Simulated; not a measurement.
# linear Bi chain: period, moment and channels by functional

Wanted: the relaxed geometry and the open channels of the linear Bi chain, by several methods.

Main program and level: unnamed code; DFT PBE, plane waves, PAW; relaxation of a chain's period, in the first sound run; inputs show where later runs differ.

## (1) Starting point

The cell holds 1 atom: 1 Bi. Its edges and angles: a = 7.500 Å, b = 7.500 Å, c = 2.753 Å, α = 90.0°, β = 90.0°, γ = 90.0°. Vacuum lies along a and b. The structure's axis is c.

## (2) The relaxed wire, level PBE, cutoff 420 eV

Band widths follow the bond lengths, so the chain is relaxed first. The atoms and the third cell vector are free; the box across stays fixed as vacuum. Moments are seeded so that a magnetic state can form if it lies lower. A Fermi-Dirac smearing is set since the result may be a metal. The pressure printed is a third of the stress's trace over the whole box, vacuum included; only the stress along the axis is relaxed.

input.yaml reads:

```yaml
crystal:
  lattice:
    - [7.5, 0.0, 0.0]
    - [0.0, 7.5, 0.0]
    - [0.0, 0.0, 2.7528]
  atoms:
    - { symbol: Bi, position: [0.5, 0.5, 0.0], spin: 0.5 }
magnetization:
  spin_polarized: true
kpoints:
  mp_grid: { grid: [1, 1, 30] }
scf:
  occupations: { method: fermi_dirac, width: 0.05 }
hamiltonian:
  xc: pbe
relax:
  cell: { fix: [a, b, alpha, beta, gamma] }
  max_steps: 60
```

Launch:

```bash
dft run input.yaml --threads 4 --pin off --max-ram 8192MiB --backend cpu --events-out ev --progress --plain --runs-dir out
```

Numbers of over 12 decimals in the logs are rounded to 6 here.

The log of the run:

```text
Engine: dft, aarch64-unknown-linux-gnu
Pseudopotentials: kind: paw
Pseudopotential: Bi, paw, valence charge 15, recommended cutoff 420 eV (normal), Bi.paw
Functional definition: PBE
  parameter kappa = 0.804
  parameter beta = 0.066725
  exchange = pbe_x(kappa = kappa, mu = beta*pi^2/3)
  correlation = pbe_c(beta = beta)
Crystal: 1 atoms, lattice volume = 154.845 Å³
Basis set: ecut = 420 eV, 3089 PW (Γ), exchange–correlation on 108×108×40 points (8 copies of the dense FFT grid, shifted against one another)
Bands: 12, of which v1, the nominal top of the filled ones, is band 8 counted from 1 (7 counted from 0)
Symmetry: 16 space group operations
Space group: P4/mmm (ITA 123), of the structure as read, at distance tolerance 5.4e-5 Å
Magnetic group: BNS 123.339 (UNI 999), of the structure as read, at distance tolerance 5.4e-5 Å
k-points: 16 of 30
Non-local potential: Bi, projectors of the file, l = 0: 2, l = 1: 2, l = 2: 2, l = 3: 2
PAW form: soft (Blöchl's): semilocal exchange-correlation on the pseudo side does not see the compensation charge
PAW one-centre angular grid: Bi, 590 points (default); XC on 64 Gauss nodes
Initial density: superposition of atomic densities (neutral atoms: chi_scale 0, normalization atom)
Starting moments: Σ|m| = 0.5 μB on 1 of 1 site
Initial wavefunctions: pseudopotential atomic-orbital guess
Functional: x = pbe(κ = 0.804, μ = 0.219515), c = pbe(β = 0.066725)
iter 1 solved again at ethr=5.56e-4 eV; its pass at ethr=3.10e-3 eV (dr2=8.34e-2 eV) is discarded
SCF iter   1: F=—  HF=-12395.342374 eV  |F-HF|=—  |Δ(HF+E_count)|=         —  Δρ=9.18e-3 (↑9.18e-3 ↓8.21e-3)  dr2=8.57e-2  dr2_m=9.76e-2  M=0.019 μB ∫|m|=0.021 μB  β_m=0.30  ethr=5.56e-4  ⟨swp⟩=1.3  Hψ=3253  notcnv=0
preconditioner: auto → none  [insulator: Δε(μ)=0.251 eV  Ē_g=7.186 eV  σ=0.050 eV  W_gap=0.85  n_scr=12 (ndim 8)  ℏωp=5.6 eV  f_vac=0.612  D(μ)=0.41/eV (n_scr^D=0)  ε∞_Penn≈1.6]
SCF iter   2: F=—  HF=-12395.333031 eV  |F-HF|=—  |Δ(HF+E_count)|=   9.34e-3  Δρ=6.39e-3 (↑6.39e-3 ↓5.73e-3)  dr2=3.07e-2  dr2_m=4.85e-2  M=0.012 μB ∫|m|=0.014 μB  β_m=0.30  ethr=5.56e-4  ⟨swp⟩=2.0  Hψ=476  notcnv=0
SCF iter   3: F=—  HF=-12395.328700 eV  |F-HF|=—  |Δ(HF+E_count)|=   4.33e-3  Δρ=4.17e-3 (↑4.17e-3 ↓4.09e-3)  dr2=5.67e-4  dr2_m=2.41e-2  M=0.008 μB ∫|m|=0.010 μB  β_m=0.30  ethr=2.05e-4  ⟨swp⟩=2.7  Hψ=645  notcnv=0
SCF iter   4: F=—  HF=-12395.332360 eV  |F-HF|=—  |Δ(HF+E_count)|=   3.66e-3  Δρ=2.93e-3 (↑2.89e-3 ↓2.93e-3)  dr2=9.00e-5  dr2_m=1.20e-2  M=0.006 μB ∫|m|=0.007 μB  β_m=0.30  ethr=3.78e-6  ⟨swp⟩=2.4  Hψ=628  notcnv=0
SCF iter   5: F=—  HF=-12395.334176 eV  |F-HF|=—  |Δ(HF+E_count)|=   1.82e-3  Δρ=2.07e-3 (↑2.02e-3 ↓2.07e-3)  dr2=7.72e-6  dr2_m=5.95e-3  M=0.004 μB ∫|m|=0.005 μB  β_m=0.30  ethr=6.00e-7  ⟨swp⟩=2.2  Hψ=571  notcnv=0
SCF iter   6: F=—  HF=-12395.335068 eV  |F-HF|=—  |Δ(HF+E_count)|=   8.92e-4  Δρ=1.44e-3 (↑1.44e-3 ↓1.44e-3)  dr2=2.31e-7  dr2_m=2.95e-3  M=0.003 μB ∫|m|=0.004 μB  β_m=0.30  ethr=5.14e-8  ⟨swp⟩=2.8  Hψ=674  notcnv=0
SCF iter   7: F=—  HF=-12395.335515 eV  |F-HF|=—  |Δ(HF+E_count)|=   4.47e-4  Δρ=1.02e-3 (↑1.02e-3 ↓1.01e-3)  dr2=5.28e-8  dr2_m=1.46e-3  M=0.002 μB ∫|m|=0.003 μB  β_m=0.30  ethr=1.54e-9  ⟨swp⟩=3.2  Hψ=714  notcnv=0
Mixer restart at iter 7: flushing history
spin-set hold released at iteration 7 (site moments contracting): the magnetisation degrees of freedom join the quasi-Newton model from the next iteration; the mixer history was flushed
SCF iter   8: F=—  HF=-12395.335740 eV  |F-HF|=—  |Δ(HF+E_count)|=   2.25e-4  Δρ=7.16e-4 (↑7.16e-4 ↓7.15e-4)  dr2=2.39e-8  dr2_m=7.27e-4  M=0.002 μB ∫|m|=0.002 μB  β_m=0.65  ethr=3.52e-10  ⟨swp⟩=3.5  Hψ=741  notcnv=0
SCF iter   9: F=—  HF=-12395.335968 eV  |F-HF|=—  |Δ(HF+E_count)|=   2.28e-4  Δρ=7.86e-6 (↑7.86e-6 ↓7.84e-6)  dr2=6.61e-10  dr2_m=8.74e-8  M=0.000 μB ∫|m|=0.000 μB  β_m=0.82  ethr=1.59e-10  ⟨swp⟩=4.8  Hψ=981  notcnv=0
SCF iter  10: F=—  HF=-12395.335982 eV  |F-HF|=—  |Δ(HF+E_count)|=   1.35e-5  Δρ=2.45e-6 (↑2.45e-6 ↓2.28e-6)  dr2=1.31e-10  dr2_m=7.89e-9  M=0.000 μB ∫|m|=0.000 μB  β_m=0.91  ethr=4.41e-12  ⟨swp⟩=4.7  Hψ=1116  notcnv=0
SCF iter  11: F=—  HF=-12395.335982 eV  |F-HF|=—  |Δ(HF+E_count)|=   1.62e-8  Δρ=2.54e-7 (↑2.06e-7 ↓2.54e-7)  dr2=2.60e-10  dr2_m=1.90e-11  M=0.000 μB ∫|m|=0.000 μB  β_m=0.81  ethr=1.00e-12  ⟨swp⟩=4.0  Hψ=1052  notcnv=0
SCF iter  12: F=-12395.335982 eV  HF=-12395.335982 eV  |F-HF|=3.64e-12  |Δ(HF+E_count)|=  1.07e-10  Δρ=6.52e-8 (↑6.52e-8 ↓6.28e-8)  dr2=1.13e-11  dr2_m=4.14e-12  M=0.000 μB ∫|m|=0.000 μB  ethr=1.00e-12  ⟨swp⟩=2.8  Hψ=795  notcnv=0
WARN: the starting moments were not kept: the SCF closed with an absolute magnetisation of 1.7e-6 μB, where they sum to 0.5 μB in size (1 site). That is at most 0.1 of that sum. Measured as dr2_m measures the in/out step, that magnetisation stands 3.0e-13 eV from none, at or under the dr2_threshold of 1.0e-7 eV: it is no larger than a step whose dr2_m would equal this threshold. The system may hold no moment; this SC [...]
SCF 1 converged in 12 iterations: F = -12395.335982 eV  dr2 = 1.13e-11
  greatest PAW one-centre occupation: 0.987 electrons in one spin orbital (limit 2), on the Bi atom at site 0 (counted from 0), in its partial waves of l = 2
relax step   1: F+E_penalty+E_count = -12395.33598190 eV  Δ(F+E_penalty+E_count) = +0.000e0 eV  max|allowed force component| = 0.000e0 eV/Å  Δτ_max = 0.0000 Å  P = +1.146 GPa  Ω = 154.845 Å³  fix = [a, b, alpha, beta, gamma]  reactions: a +0.269, b +0.269 GPa  (12 SCF iters, dr2 threshold 1.00e-7 eV, accepted)
Crystal: 1 atoms, lattice volume = 162.394 Å³
Basis set: ecut = 420 eV, 3185 PW (Γ), exchange–correlation on 108×108×40 points (8 copies of the dense FFT grid, shifted against one another)
Initial density: handed on by an earlier stage of this run
Starting moments: Σ|m| = 0.5 μB on 1 of 1 site; this step starts from the density that it was given
Initial wavefunctions: those handed on with the density
iter 1 solved again at ethr=4.00e-5 eV; its pass at ethr=3.10e-3 eV (dr2=6.00e-3 eV) is discarded
SCF iter   1: F=—  HF=-12395.382334 eV  |F-HF|=—  |Δ(HF+E_count)|=         —  Δρ=8.30e-4 (↑6.20e-4 ↓8.30e-4)  dr2=6.15e-3  dr2_m=1.64e-4  M=-0.003 μB ∫|m|=0.004 μB  β_m=0.30  ethr=4.00e-5  ⟨swp⟩=2.1  Hψ=3436  notcnv=0
preconditioner: auto → none  [insulator: Δε(μ)=0.259 eV  Ē_g=6.752 eV  σ=0.050 eV  W_gap=0.86  n_scr=12 (ndim 8)  ℏωp=5.4 eV  f_vac=0.631  D(μ)=0.58/eV (n_scr^D=0)  ε∞_Penn≈1.6]
[...]
SCF iter   4: F=-12395.383115 eV  HF=-12395.383115 eV  |F-HF|=1.66e-9  |Δ(HF+E_count)|=   1.41e-7  Δρ=1.60e-6 (↑1.60e-6 ↓1.31e-6)  dr2=6.57e-9  dr2_m=2.50e-9  M=0.000 μB ∫|m|=0.000 μB  β_m=0.63  ethr=5.02e-10  ⟨swp⟩=2.9  Hψ=1378  notcnv=0
iter 5 did not close the SCF: its close was put off for a magnetic moment that had not settled (scf_convergence_deferred on its scf_iter line)
SCF iter   5: F=-12395.383115 eV  HF=-12395.383115 eV  |F-HF|=6.33e-10  |Δ(HF+E_count)|=   1.14e-9  Δρ=6.71e-7 (↑6.71e-7 ↓5.06e-7)  dr2=1.92e-10  dr2_m=4.70e-10  M=0.000 μB ∫|m|=0.000 μB  β_m=0.81  ethr=4.38e-11  ⟨swp⟩=1.8  Hψ=1175  notcnv=0
SCF iter   6: F=-12395.383115 eV  HF=-12395.383115 eV  |F-HF|=1.82e-12  |Δ(HF+E_count)|=  8.35e-10  Δρ=8.33e-8 (↑5.62e-8 ↓8.33e-8)  dr2=6.56e-12  dr2_m=5.96e-12  M=0.000 μB ∫|m|=0.000 μB  ethr=1.28e-12  ⟨swp⟩=1.0  Hψ=1142  notcnv=0
the starting moments were not kept: the SCF closed with an absolute magnetisation of 1.4e-6 μB, where they sum to 0.5 μB in size (1 site). That is at most 0.1 of that sum. Measured as dr2_m measures the in/out step, that magnetisation stands 3.5e-13 eV from none, at or under the dr2_threshold of 1.0e-7 eV: it is no larger than a step whose dr2_m would equal this threshold.
SCF 3 converged in 6 iterations: F = -12395.383115 eV  dr2 = 6.56e-12
relax step   3: F+E_penalty+E_count = -12395.38311480 eV  Δ(F+E_penalty+E_count) = -3.121e-3 eV  max|allowed force component| = 0.000e0 eV/Å  Δτ_max = 0.0000 Å  P = +0.114 GPa  Ω = 161.147 Å³  energy of the carried Pulay correction = -3.516e-4 eV  fix = [a, b, alpha, beta, gamma]  reactions: a +0.270, b +0.270 GPa  (6 SCF iters, dr2 threshold 1.00e-7 eV, accepted)
[...]
relax step   4: F+E_penalty+E_count = -12395.38349512 eV  Δ(F+E_penalty+E_count) = -3.803e-4 eV  max|allowed force component| = 0.000e0 eV/Å  Δτ_max = 0.0000 Å  P = +0.179 GPa  Ω = 160.598 Å³  energy of the carried Pulay correction = -3.213e-4 eV  fix = [a, b, alpha, beta, gamma]  reactions: a +0.270, b +0.270 GPa  (6 SCF iters, dr2 threshold 9.75e-8 eV, accepted)
Initial wavefunctions: pseudopotential atomic-orbital guess (no wavefunctions were taken with the density)
iter 1 solved again at ethr=1.87e-7 eV; its pass at ethr=3.10e-3 eV (dr2=2.80e-5 eV) is discarded
SCF iter   1: F=—  HF=-12395.381704 eV  |F-HF|=—  |Δ(HF+E_count)|=         —  Δρ=7.64e-5 (↑7.64e-5 ↓7.64e-5)  dr2=1.01e-6  dr2_m=9.48e-13  M=-0.000 μB ∫|m|=0.000 μB  β_m=0.30  ethr=1.87e-7  ⟨swp⟩=3.9  Hψ=3884  notcnv=0
preconditioner: auto → none  [insulator: Δε(μ)=0.321 eV  Ē_g=6.855 eV  σ=0.050 eV  W_gap=0.92  n_scr=12 (ndim 8)  ℏωp=5.5 eV  f_vac=0.628  D(μ)=0.43/eV (n_scr^D=0)  ε∞_Penn≈1.6]
SCF iter   2: F=—  HF=-12395.382744 eV  |F-HF|=—  |Δ(HF+E_count)|=   1.04e-3  Δρ=5.34e-5 (↑5.34e-5 ↓5.34e-5)  dr2=4.72e-7  dr2_m=5.30e-13  M=0.000 μB ∫|m|=0.000 μB  β_m=0.61  ethr=6.73e-9  ⟨swp⟩=2.1  Hψ=475  notcnv=0
SCF iter   3: F=—  HF=-12395.383752 eV  |F-HF|=—  |Δ(HF+E_count)|=   1.01e-3  Δρ=3.06e-6 (↑3.06e-6 ↓3.06e-6)  dr2=9.02e-9  dr2_m=2.74e-14  M=0.000 μB ∫|m|=0.000 μB  β_m=0.60  ethr=3.15e-9  ⟨swp⟩=2.6  Hψ=586  notcnv=0
SCF iter   4: F=—  HF=-12395.383752 eV  |F-HF|=—  |Δ(HF+E_count)|=   1.00e-7  Δρ=6.01e-7 (↑6.00e-7 ↓6.01e-7)  dr2=1.06e-9  dr2_m=1.12e-14  M=0.000 μB ∫|m|=0.000 μB  β_m=0.71  ethr=6.01e-11  ⟨swp⟩=2.6  Hψ=516  notcnv=0
SCF iter   5: F=—  HF=-12395.383753 eV  |F-HF|=—  |Δ(HF+E_count)|=   9.15e-7  Δρ=1.01e-7 (↑1.01e-7 ↓1.01e-7)  dr2=1.60e-10  dr2_m=1.02e-15  M=0.000 μB ∫|m|=0.000 μB  β_m=0.67  ethr=7.06e-12  ⟨swp⟩=3.1  Hψ=658  notcnv=0
SCF iter   6: F=—  HF=-12395.383733 eV  |F-HF|=—  |Δ(HF+E_count)|=   2.04e-5  Δρ=1.73e-7 (↑1.73e-7 ↓1.73e-7)  dr2=1.60e-10  dr2_m=1.30e-16  M=0.000 μB ∫|m|=0.000 μB  β_m=0.84  ethr=1.07e-12  ⟨swp⟩=4.0  Hψ=768  notcnv=0
SCF iter   7: F=—  HF=-12395.383733 eV  |F-HF|=—  |Δ(HF+E_count)|=  2.55e-10  Δρ=1.58e-7 (↑1.57e-7 ↓1.58e-7)  dr2=1.33e-10  dr2_m=5.44e-17  M=0.000 μB ∫|m|=0.000 μB  β_m=0.92  ethr=1.06e-12  ⟨swp⟩=1.0  Hψ=384  notcnv=0
SCF iter   8: F=—  HF=-12395.383733 eV  |F-HF|=—  |Δ(HF+E_count)|=  6.75e-10  Δρ=1.08e-7 (↑1.08e-7 ↓1.08e-7)  dr2=5.83e-11  dr2_m=1.44e-17  M=0.000 μB ∫|m|=0.000 μB  β_m=0.72  ethr=1.00e-12  ⟨swp⟩=1.6  Hψ=420  notcnv=0
SCF iter   9: F=-12395.383733 eV  HF=-12395.383733 eV  |F-HF|=3.64e-11  |Δ(HF+E_count)|=  6.11e-10  Δρ=2.75e-8 (↑2.75e-8 ↓2.75e-8)  dr2=3.95e-12  dr2_m=1.16e-17  M=0.000 μB ∫|m|=0.000 μB  ethr=1.00e-12  ⟨swp⟩=4.6  Hψ=1596  notcnv=0
the starting moments were not kept: the SCF closed with an absolute magnetisation of 2.2e-9 μB, where they sum to 0.5 μB in size (1 site). That is at most 0.1 of that sum. Measured as dr2_m measures the in/out step, that magnetisation stands 6.4e-19 eV from none, at or under the dr2_threshold of 1.0e-11 eV: it is no larger than a step whose dr2_m would equal this threshold.
SCF 5 converged in 9 iterations: F = -12395.383733 eV  dr2 = 3.95e-12
relax step   5: F+E_penalty+E_count = -12395.38373283 eV  Δ(F+E_penalty+E_count) = -2.377e-4 eV  max|allowed force component| = 0.000e0 eV/Å  Δτ_max = 0.0000 Å  P = +0.177 GPa  Ω = 160.598 Å³  fix = [a, b, alpha, beta, gamma]  reactions: a +0.269, b +0.269 GPa  stress off target by 8.51e-3 GPa on what of the cell is left free  SCF on the basis re-selected at this cell (its energy is not comparable with the rows above)  (9 SCF iters)
basis re-selected at this cell: Δ(F+E_penalty+E_count) = -2.377e-4 eV, ΔP = -0.002 GPa vs the last step (what re-selecting the basis moved, of the pressure what is left beyond the Pulay correction that the steps carried, after the strain that the cell walked since its last selection, with what the two solves' SCF thresholds leave and, on support functions, any second-order correction that the steps lacked; it is no measure of the basis error at this ecutwfc). This SCF's stress stands 8.51e-3 GPa from its target on what of the cell is left free (relax.cell.stress_tol is 5.00e-2 GPa) and its largest allowed force component is 0.00e0 eV/Å (relax.f_tol is 1.00e-2 eV/Å): [rest of the remark cut]
SCF converged after 9 iterations
Magnetization: 0.0000 μB (7.5000 up, 7.5000 down)
Absolute magnetization: 0.0000 μB (∫|ρ↑−ρ↓|, with the PAW one-centre terms)
Spin contamination: 0.0000 ħ² per cell (⟨S²⟩ above its minimum at these occupations)
Per-site moments (μB) at R_I (Å): [(-7.865962495758213e-11, 1.177718)]
Free energy (F): -12395.383733 eV
Harris-Foulkes:  -12395.383733 eV  (|F-HF|=3.64e-11)
Internal energy: -12395.378856 eV  (E = F + TS)
E sigma→0 (E₀):  -12395.381294 eV
Entropy (-TS):   -0.004877 eV (-4.877 meV/atom)
Fermi energy:    -1.397226 eV
--- Per-component energies (eV) ---
  E_band       = -271.893740
  E_kinetic    = 301.665408
  E_local      = -3136.486209  (includes V_loc(G=0)·N_el)
  E_nonlocal   = 559.235236
  E_hartree    = 1216.003505
  E_xc         = -149.750121
  E_vxc        = -142.135384  (∫ρ·V_xc dr)
  E_paw        = -10663.293258  (= ΣΔE_a)
  E_vpaw       = -286.179395  (= ΣTr[D̂ρ^β])
  E_aug_tail   = -0.000437  (compensation charges beyond the density's cutoff)
  E_ewald      = -522.752981
  E_smearing   = -0.004877  (= −TS)
  E_closure    = 0.000000  (closes the sum)
  Σ components = -12395.383733   (vs F -12395.383733, Δ=0.00e0)
--- Forces (eV/Å), atoms counted from 1 ---
  atom   1  Bi     0.00000000     0.00000000     0.00000000
  max |Σ_I F_I| component: 1.26e-29 eV/Å
--- Stress (GPa, compression-positive) ---
        0.269472       0.000000       0.000000
        0.000000       0.269472       0.000000
        0.000000       0.000000      -0.008515
  P = ⅓ Tr σ = 0.1768 GPa (1.768 kbar)
--- Relaxed structure (4 steps of the walk, 4 accepted, 1 SCFs on fresh bases) ---
  F+E_penalty+E_count = -12395.38373283 eV   max|allowed force component| = 0.000e0 eV/Å   (the final SCF, on the basis selected at the relaxed cell)
  cell:  # Å, volume = 160.5979 Å³
    - [7.5, 0.0, 0.0]
    - [0.0, 7.5, 0.0]
    - [0.0, 0.0, 2.855074]
  atoms:
    - { symbol: Bi, position: [0.5, 0.5, 0.0] }
```

Wall time 7 s (4 threads of Arm Neoverse V1, shared host); peak memory 0.41 GiB.

Relaxation path:

```tsv
step	energy less that of the first step (eV)	largest force component (eV/Å)	pressure (GPa)	volume (Å³)
1	0.0000	0.0000	1.15	154.84
2	-0.0440	0.0000	-0.01	162.39
3	-0.0471	0.0000	0.11	161.15
4	-0.0475	0.0000	0.18	160.60
5*	-0.0478	0.0000	0.18	160.60
```

Relaxation steps marked * repeat the geometry before them on a plane-wave basis chosen anew for their cell, so energy and pressure can jump there.

```tsv
cell as run	before	after	change
c (Å)	2.753	2.855	+3.7 %
```

Final coordinates:

```xyz
1
Lattice="7.5000 0.0000 0.0000 0.0000 7.5000 0.0000 0.0000 0.0000 2.8551" Properties=species:S:1:pos:R:3
Bi    3.7500    3.7500    0.0000
```

Numbers from this step:

```
energy at zero smearing    : -12395.3813 eV
cell length along the wire : 2.855 Å
```

The cell's length comes to 2.855 Å with no moment.

(Continued in part 2 of 4.)

[Logs are printed without paths, hosts, clocks, repeated set-up lines and the standing remarks that a program may print on its own settings, such as how far it seeks lower states.]

[Hosts, paths, dates, database ids (printed as entryN), source tags and the programs' standing remarks are cut or masked in the printed files.]
